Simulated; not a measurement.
Method: DFT PBE, scalar-relativistic, plane waves, PAW. All cells share a 420 eV cutoff and Γ-centred k meshes spaced at most about 0.3 Å⁻¹ (about 0.25 or finer for metals, 2π included). No spin polarisation.

Each guess is relaxed in cell and atoms at zero pressure, on a coarse mesh first where it starts far from rest and then on a converged one. The steps can't lower the symmetry of the start, but it can rise. Energies are static (0 K, no zero-point motion).

Two unrelaxed guesses for MgCd2SeS2:

A.

```
Mg Cd Se S
1.0
     4.76885    0.00000    0.00000
     0.00000    4.76885    0.00000
     0.00000    0.00000    6.41203
Mg Cd Se S
1 2 1 2
Direct
  0.00000 0.00000 0.50000
  0.50000 0.50000 0.25370
  0.50000 0.50000 0.74630
  0.00000 0.00000 0.00000
  0.00000 0.50000 0.00000
  0.50000 0.00000 0.00000
```

B.

```
Mg Cd Se S
1.0
     4.45227    0.00000    0.00000
     0.00000    4.45227    0.00000
     0.00000    0.00000    7.54116
Mg Cd Se S
1 2 1 2
Cartesian
  0.0000 0.0000 0.0000
  2.2261 0.0000 6.2800
  0.0000 2.2261 1.2612
  2.2261 2.2261 0.0000
  2.2261 0.0000 2.4004
  0.0000 2.2261 5.1407
```

Task: Which guess leads to the lower structure, and by how much?

Result: B ends lower, by 0.57 eV/atom. A: P4/mmm at 24.3 Å³/atom → P4/mmm at 24.5 Å³/atom; B: P-4m2 at 24.9 Å³/atom → P-4m2 at 26.3 Å³/atom. Counting S or Se atoms around Cd and Mg (for each partner element, those within 1.25 times its shortest distance or 1.15 times the sum of covalent radii, where it is the nearest in units of that sum or under 1.3; the shortest distance is added where it is long for a bond), the end of A has Mg 2, Cd 4 from 2.9 Å and the end of B has Mg 4, Cd 5. End of A. Conventional cell: a = 5.142 Å, c = 5.552 Å. Mg is surrounded by 2 Se at 2.78 Å; Cd has 1 Cd at 2.68 Å, 1 Cd at 2.87 Å and 4 S at 2.94 Å; Se is surrounded by 4 S at 2.57 Å and 2 Mg at 2.78 Å; around S lie 2 Se at 2.57 Å and 4 Cd at 2.94 Å. End of B. Conventional cell: a = 3.752 Å, c = 11.217 Å. Mg has 4 Se at 2.65 Å; Cd has 5 S at 2.67–2.71 Å; Se is surrounded by 4 Mg at 2.65 Å; around S lie 5 Cd at 2.67–2.71 Å.

Ends held by symmetry can be saddle points. No dispersion correction is applied, so the spacing and binding between layers, chains or molecules are poorly described (P-4m2), and this can change margins and order among such cells.
